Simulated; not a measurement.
**Aluminium, omega (AlB2-type) under PBE: from relaxation to bulk modulus**

What does PBE give for aluminium in the omega (AlB2-type) structure? We relax it, solve it on a dense k-mesh, then scale the cell to 7 volumes from 88 to 112 % of the relaxed one and try a fit of the equation of state. Spin polarisation is left out. The k-meshes are 8×8×11 for the relaxation; 11×11×15 for the dense run; 9×9×12 for the volumes.

Program: an electronic-structure code. Level of theory: DFT PBE, plane waves (420 eV) with PAW, scalar-relativistic. These are calculated values, not measurements.

### Step 1. The structure to begin with

Symmetry: P6/mmm, No. 191, hexagonal system. The conventional cell has a = 4.544 Å, b = 4.544 Å, c = 2.785 Å, α = 90.00°, β = 90.00°, γ = 120.00°. Al (site symmetry 6/mmm) has 14 Al at 2.79 to 2.97 Å as nearest neighbours. Around Al (site symmetry -6m2) lie 11 Al at 2.62 to 2.97 Å.

Structure file:

```
Al
1.0
     4.54395    0.00000    0.00000
    -2.27197    3.93517    0.00000
     0.00000    0.00000    2.78544
Al
3
Direct
  0.00000 0.00000 0.00000
  0.33333 0.66667 0.50000
  0.66667 0.33333 0.50000
```

### Step 2. Relaxation of the cell

input.yaml

```yaml
crystal:
  lattice:
    - [4.5439481664, 0.0, 0.0]
    - [-2.2719740832, 3.9351745456, 0.0]
    - [0.0, 0.0, 2.785440226]
  atoms:
    - { symbol: Al, position: [0.0, 0.0, 0.0] }
    - { symbol: Al, position: [0.3333333333, 0.6666666667, 0.5] }
    - { symbol: Al, position: [0.6666666667, 0.3333333333, 0.5] }
hamiltonian:
  xc: pbe
  pseudopotentials:
    kind: paw
    paw:
      Al: "pseudopotentials/Al.paw"
basis:
  ecutwfc: 420
  fft_grid_basis: typed
kpoints:
  mp_grid: { grid: [8, 8, 11], shift: [0, 0, 0] }
magnetization:
  spin_polarized: false
scf:
  occupations: { method: fermi_dirac, width: 0.1 }
relax:
  max_steps: 60
  f_tol: 0.01
  cell: {}
```

Run with:

```sh
dft run input.yaml --threads 1 --pin off --max-ram 3584MiB --backend cpu --events-out ev --progress --plain --runs-dir out
```

Further steps of the session: Single point on a dense mesh; Volume × 0.88; Volume × 0.92; Volume × 0.96; Volume × 1.0; Volume × 1.04; Volume × 1.08; Volume × 1.12.

**Question.** What will these runs give? Wanted: space group; conventional cell; volume; shortest distance; gap on the mesh; relative to fcc; highest ELF outside the cores; V₀, B₀, B₀′.

The runs gave:

| quantity | value |
| --- | --- |
| space group (spins left aside) | P6/mmm (No. 191) |
| conventional cell | a = 4.584 Å, c = 2.836 Å (c/a = 0.619) |
| volume | 17.203 Å³/atom |
| shortest distance | 2.646 Å |
| gap on the mesh | none (levels filled in part) |
| relative to fcc | +115 meV/atom |
| highest ELF outside the cores | 0.76, 1.15 Å from the nearest atom |
| V₀, B₀, B₀′ | 17.248 Å³/atom, 67 GPa, 4.2 |

**Reading.** From the guessed start the volume grew by 3.6 % in 6 steps. It lies 115 meV/atom above the element's reference form at the same level (fcc, from a run of its own). No gap shows: it is a metal or semimetal at this level. The fitted modulus is 67 GPa; letting shape and positions relax at each volume could only lower it. The symmetry was held, so the structure may be unstable against distortions that break it.

Cost: 9 timed runs behind this (inputs of 3 atoms) took 2.3 to 11 s of wall time each (median 3.3 s), on one thread of Intel Xeon Platinum 8259CL (Skylake/Cascade Lake). For example: PBE equation of state (7 runs), 2.3 to 5.6 s each; PBE relaxation, 11 s. This isn't a like-for-like benchmark. The hosts were shared, and the program was a development build.
